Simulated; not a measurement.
YAl2N3 under compression: one row to predict

The cell was found from a proposed guess, not taken from experiment.

The calculation used DFT PBE, scalar-relativistic, plane waves, PAW. Settings of the last relaxation (12-atom cell): 420 eV, 6×6×6 k points, Gaussian smearing of 0.02 eV, no spin polarisation.

```cif
data_structure
_symmetry_space_group_name_H-M 'P 1'
_symmetry_Int_Tables_number 1
_cell_length_a 5.8554
_cell_length_b 5.8554
_cell_length_c 5.1546
_cell_angle_alpha 90.000
_cell_angle_beta 90.000
_cell_angle_gamma 59.155
_cell_volume 151.73
loop_
_atom_site_label
_atom_site_type_symbol
_atom_site_fract_x
_atom_site_fract_y
_atom_site_fract_z
_atom_site_occupancy
Y1 Y 0.30774 0.69226 0.97026 1
Y2 Y 0.69226 0.30774 0.47026 1
Al1 Al 0.65945 0.98997 0.99497 1
Al2 Al 0.01003 0.34055 0.99497 1
Al3 Al 0.98997 0.65945 0.49497 1
Al4 Al 0.34055 0.01003 0.49497 1
N1 N 0.66833 0.94550 0.36083 1
N2 N 0.05450 0.33167 0.36083 1
N3 N 0.70892 0.29108 0.93814 1
N4 N 0.94550 0.66833 0.86083 1
N5 N 0.33167 0.05450 0.86083 1
N6 N 0.29108 0.70892 0.43814 1
```

The cell was set to several volumes, with shape and atoms relaxed at each where symmetry leaves them free. Pressure is positive in compression, and energies count from the lowest row.

| row | V (Å³/atom) | P (GPa) | ΔE (meV/atom) | gap on mesh (eV) |
| --- | --- | --- | --- | --- |
| 1 | 11.127 | 26.57 | 113.2 | 2.20 |
| 2 | 11.506 | ? | ? | ? |
| 3 | 11.886 | 11.31 | 25.4 | 2.25 |
| 4 | 12.265 | 5.22 | 6.0 | 2.27 |
| 5 | 12.644 | -0.03 | 0.0 | 2.30 |
| 6 | 13.024 | -4.56 | 5.6 | 2.31 |
| 7 | 13.403 | -8.46 | 21.1 | 2.33 |
| 8 | 13.909 | -12.83 | 54.9 | 2.36 |

Question: Find B = −V·ΔP/ΔV from rows 4 and 6 and from rows 1 and 3, and from the two its slope B′ and its value B0 at zero pressure.

Answer: Rows 4 and 6 give −(12.265 + 13.024)/2 × (-4.56 − (5.22))/(13.024 − 12.265) = 162.9 GPa at a mean pressure of 0.33 GPa. Rows 1 and 3 give −(11.127 + 11.886)/2 × (11.31 − (26.57))/(11.886 − 11.127) = 231.3 GPa at a mean pressure of 18.94 GPa. So B′ = (231.3 − 162.9)/(18.94 − (0.33)) = 3.68 and B0 = 162.9 − 3.68 × (0.33) = 161.7 GPa. A third-order Birch–Murnaghan fit to all the energies gives B0 = 162.2 GPa and B′ = 3.9.

Question: Estimate the pressure and energy of row 2.

Answer: From row 5, V0 = 12.644 × (1 + (-0.03)/161.7) = 12.642 Å³/atom. Murnaghan's form P = (B0/B′)·[(V0/V)^B′ − 1] gives (161.7/3.68) × [(12.642/11.506)^3.68 − 1] = 18.20 GPa; the computed pressure is 18.37 GPa, so the estimate is off by -0.17 GPa. The work of compression from row 3, with the mean of the two pressures, gives ΔE = 25.4 + (18.20 + 11.31)/2 × (11.886 − 11.506)/160.2 × 1000 = 60.4 meV/atom (1 eV/Å³ = 160.2 GPa); the computed value is 60.3 meV/atom.

Question: Fit the gap against pressure through the other rows and estimate it at the computed pressure of row 2.

Answer: Over the 7 rows the mean pressure is 2.4600 GPa and the mean gap is 2.289 eV. The sums of products of deviations are S_xx = 1076 and S_xy = -4.251, so the slope is -4.251/1076 = -0.003951 (r = -0.99, rms misfit 0.01 eV). At 18.37 GPa the line gives 2.289 + (-0.003951) × (18.37 − 2.4600) = 2.23 eV. The computed value is 2.22 eV, so the line is off by +0.01 eV, about as much as the largest miss among the fitted rows (0.01 eV).

Kohn–Sham gaps at this level usually fall short of measured ones. All volumes keep the k mesh of the relaxed cell. A later test with randomly moved atoms came back to the same energy, though modes that don't fit the test's cell weren't probed.

Wall-clock times with 12 atoms in the input, where recorded: PBE cell relaxation (2 runs), 41 s to 3.5 min each; PBE fixed-volume relaxation (7 runs), 2.7 to 3.3 min each. They ran on one thread of Arm Neoverse V2. Launch command: `dft run input.yaml --threads 1 --pin off --max-ram 2560MiB --backend cpu --events-out ev --progress --plain --runs-dir out`. Each time covers all that its run computed. The hosts were shared with other jobs. The program was a development build.
